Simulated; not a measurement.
## Cs2PdCl6: input and output

The input, for the program (plane waves, PAW):

```yaml
crystal:
  lattice:
    - [0.0, 4.781589, 4.781589]
    - [4.781589, 0.0, 4.781589]
    - [4.781589, 4.781589, 0.0]
  atoms:
    - { symbol: Pd, position: [0.0, 0.0, 0.0] }
    - { symbol: Cs, position: [0.25, 0.25, 0.25] }
    - { symbol: Cs, position: [0.75, 0.75, 0.75] }
    - { symbol: Cl, position: [0.75, 0.25, 0.25] }
    - { symbol: Cl, position: [0.25, 0.75, 0.25] }
    - { symbol: Cl, position: [0.25, 0.75, 0.75] }
    - { symbol: Cl, position: [0.75, 0.25, 0.75] }
    - { symbol: Cl, position: [0.25, 0.25, 0.75] }
    - { symbol: Cl, position: [0.75, 0.75, 0.25] }
  symmetry: { tolerance: 0.0003 }
kpoints:
  mp_grid: { grid: [6, 6, 6], shift: [0, 0, 0] }
  band_path:
    path:
      - [0.375, 0.375, 0.75]
      - [0.0, 0.0, 0.0]
      - [0.5, 0.5, 0.5]
      - [0.5, 0.25, 0.75]
      - [0.5, 0.0, 0.5]
    npoints: 13
magnetization:
  spin_polarized: false
scf:
  occupations: { method: fermi_dirac }
  lower_state_search: "off"
  max_iter: 200
hamiltonian:
  pseudopotentials: { kind: paw }
  xc: pbe
basis:
  ecutwfc: 420
  fft_grid_basis: typed
output:
  forces: true
  stress: true
  eigenvalues: true
  bader: true
  populations: true
  elf: true
  write_potential: true
  volumetric_format: npy
  dos:
    e_range: [-12, 8]
    de: 0.05
    projected: { site_lists: { Cl: [Cl], Cs: [Cs], Pd: [Pd] } }
checkpoint:
  read: saved_state
```

The saved state is an earlier solution for the same cell, perhaps on another mesh. 

Output (shortened):

```
SCF iter   1: F=—  Δρ=3.72e-4  dr2=2.57e-4
SCF iter   2: F=—  Δρ=2.02e-4  dr2=9.43e-5
SCF iter   3: F=—  Δρ=3.47e-5  dr2=6.91e-6
SCF iter   4: F=—  Δρ=1.19e-5  dr2=4.01e-7
SCF iter   5: F=-24801.1151 eV  Δρ=3.94e-6  dr2=3.70e-8
SCF iter   6: F=-24801.1151 eV  Δρ=1.03e-6  dr2=1.99e-9
Free energy (F): -24801.1151 eV
Harris-Foulkes:  -24801.1151 eV  (|F-HF|=8.48e-10)
Internal energy: -24801.1037 eV  (E = F + TS)
E sigma→0 (E₀):  -24801.1094 eV
Entropy (-TS):   -0.0115 eV (-1.276 meV/atom)
Fermi energy:    5.2635 eV
--- Forces (eV/Å), atoms counted from 1 ---
  atom   1  Pd     0.0000     0.0000     0.0000
  atom   2  Cs     0.0000     0.0000     0.0000
  atom   3  Cs     0.0000     0.0000     0.0000
  atom   4  Cl    -0.7026     0.0000     0.0000
  atom   5  Cl     0.0000    -0.7026     0.0000
  atom   6  Cl     0.7026     0.0000     0.0000
  atom   7  Cl     0.0000     0.7026     0.0000
  atom   8  Cl     0.0000     0.0000    -0.7026
  atom   9  Cl     0.0000     0.0000     0.7026
--- Stress (GPa, compression-positive) ---
        4.6558       0.0000       0.0000
        0.0000       4.6558       0.0000
        0.0000       0.0000       4.6558
  P = ⅓ Tr σ = 4.6558 GPa (46.558 kbar)
--- Löwdin populations: 9 sites ---
  site symbol       q [e]
     0     Pd     16.5938
     1     Cs      8.2762
     2     Cs      8.2762
     3     Cl      7.4010
     4     Cl      7.4010
     5     Cl      7.4010
     6     Cl      7.4010
     7     Cl      7.4010
     8     Cl      7.4010
  spilling = 0.0057 (of n_electrons = 78.0000)
--- Bader charges: 9 sites ---
  site symbol  charge [e]  shift [e]
     0     Pd      0.9077     0.0123
     1     Cs      0.8303     0.0000
     2     Cs      0.8304     0.0000
     3     Cl     -0.4281     0.0021
     4     Cl     -0.4281     0.0021
     5     Cl     -0.4281     0.0021
     6     Cl     -0.4281     0.0021
     7     Cl     -0.4281     0.0021
     8     Cl     -0.4281     0.0021
```

Origin: a known structure type with other elements, at an estimated volume, so it need not be a known compound.

Cost: the run behind this (9 atoms in its input) took 88 s of wall time on one thread (processor not recorded). The program was a development build.
